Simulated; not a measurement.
LiCl (zincblende), relaxed with r2SCAN, was run under altered settings. All numbers are computed, without spin polarisation but where a row says otherwise.

```yaml
crystal:
  lattice:
    - [0.00000, 2.73304, 2.73304]
    - [2.73304, 0.00000, 2.73304]
    - [2.73304, 2.73304, 0.00000]
  atoms:
    - { symbol: Li, position: [0.00000, 0.00000, 0.00000] }
    - { symbol: Cl, position: [0.25000, 0.25000, 0.25000] }
```

The base run's other keys:
```yaml
kpoints:
  mp_grid: { grid: [4, 4, 4] }
hamiltonian:
  xc: hse06
scf:
  occupations: { method: fixed }
  n_extra_bands: 4
```

It takes 9 iterations with 821 plane waves at 420 eV and 8 k points, and leaves a mean stress of +0.22 GPa. The gap over this mesh is 7.386 eV. It ran on 4 threads of Arm Neoverse V1, on a shared host.

Outcomes, with energy and stress as changes against the base:
```tsv
setting	outcome	ΔF (meV/atom)	Δ mean stress (GPa)	gap on the mesh (eV)	iterations	wall time
scf.exx.q_mesh: [5, 5, 5]	refused	–	–	–	–	0.2 s
PBE hybrid, exx coeff 1.5, omega 0.2078 1/Å	refused	–	–	–	–	0.02 s
PBE hybrid, exx coeff 0.2, omega 0.3 1/Å	converged	–	+0.1	6.923	9	3.2 s
scf.n_extra_bands: 5000	refused	–	–	–	–	0.2 s
basis.ecutwfc: 250	converged, warned	+45	+0.1	7.380	9	1.8 s
```
A dash marks a value that wasn't obtained or can't be compared. Stress is positive in compression. The base took 3 s.

- scf.exx.q_mesh: [5, 5, 5]. The input is refused before any iteration. Error: invalid value for `scf.exx.q_mesh`: must divide elementwise kpoints.mp_grid.grid
- PBE hybrid, exx coeff 1.5, omega 0.2078 1/Å. It is rejected at once. Error: invalid value for `hamiltonian.xc.exx.coeff`: must be finite and in (0, 1]; got 1.5
- PBE hybrid, exx coeff 0.2, omega 0.3 1/Å. That is 20 % exact exchange, screened with ω = 0.3 1/Å, against HSE06's 25 % screened at 0.208 1/Å. The mean stress moves by +0.1 GPa and the gap on the mesh by -0.463 eV (to 6.923). Totals of different functionals aren't comparable.
- scf.n_extra_bands: 5000. The program doesn't start. Error: inconsistent input (scf.n_extra_bands, basis.ecutwfc, kpoints): n_bands = 5005 exceeds the smallest per-k basis n_pw = 790 (k-point 6, counted from 0 among those solved) — raise basis.ecutwfc or lower scf.n_extra_bands
- basis.ecutwfc: 250. 339 plane waves in place of 821. The free energy moves by +45 meV an atom, the mean stress by +0.1 GPa and the gap on the mesh by -0.006 eV (to 7.380). The basis is too small: these are errors of the cutoff. Warned: cutoff below recommended.

The stress of a hybrid is loosely converged in these runs.

The meshes of the hybrids are coarse, so their gaps aren't converged to the digits shown.
